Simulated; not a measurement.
# Ionic part of the dielectric constant of LiScSeS, mode by mode

All numbers below come from DFT PBE, scalar-relativistic, plane waves, PAW. Plane waves to 420 eV; Γ-centred k mesh 12×12×12; fixed occupations. No spin polarisation. Phonons by linear response, acoustic sum rule imposed.

The structure is trigonal, space group R3m (No. 160). Conventional cell: a = 3.776 Å, b = 3.776 Å, c = 18.781 Å, α = 90.00°, β = 90.00°, γ = 120.00°. Around Li (site symmetry 3m) lie 3 S at 2.67 Å and 3 Se at 2.76 Å. Sc (site symmetry 3m) has 3 S at 2.60 Å and 3 Se at 2.70 Å as nearest neighbours. Se (site symmetry 3m) is surrounded by 3 Sc at 2.70 Å and 3 Li at 2.76 Å. Around S (site symmetry 3m) lie 3 Sc at 2.60 Å and 3 Li at 2.67 Å.

The cell was built by swapping an element in a database structure (itself possibly hypothetical) and relaxing; it need not be the stable form of this composition.

The primitive cell has V = 77.31 Å³ and ε∞,zz = 5.961. Each polar mode adds Δε = (4.92064×10⁷/V)·S/ν² along z, with S its oscillator strength in e²/amu, ν in cm⁻¹ and V in Å³.

Question: From these modes, find each Δε and ε0,zz.
```json
{"ν (cm⁻¹)": "195.8", "S_zz (e²/amu)": "0.5561"}
{"ν (cm⁻¹)": "235.2", "S_zz (e²/amu)": "0.201"}
{"ν (cm⁻¹)": "332.2", "S_zz (e²/amu)": "0.00099"}
```

Answer:
```tsv
ν (cm⁻¹)	Δε
195.8	9.24
235.2	2.31
332.2	0.01
```

The sum is 11.553, so ε0,zz = 17.51; the run's tensor has 17.51.

Question: Where do the longitudinal modes lie for a wave vector along z?

Answer: At 224, 332, 354 cm⁻¹. The Lyddane–Sachs–Teller product Π(ν_LO/ν_TO)² = 2.94 matches ε0/ε∞ = 2.94.

Cost: 1 run of about 24 core-minutes, on Intel Xeon Platinum 8375C (Ice Lake) (shared hosts).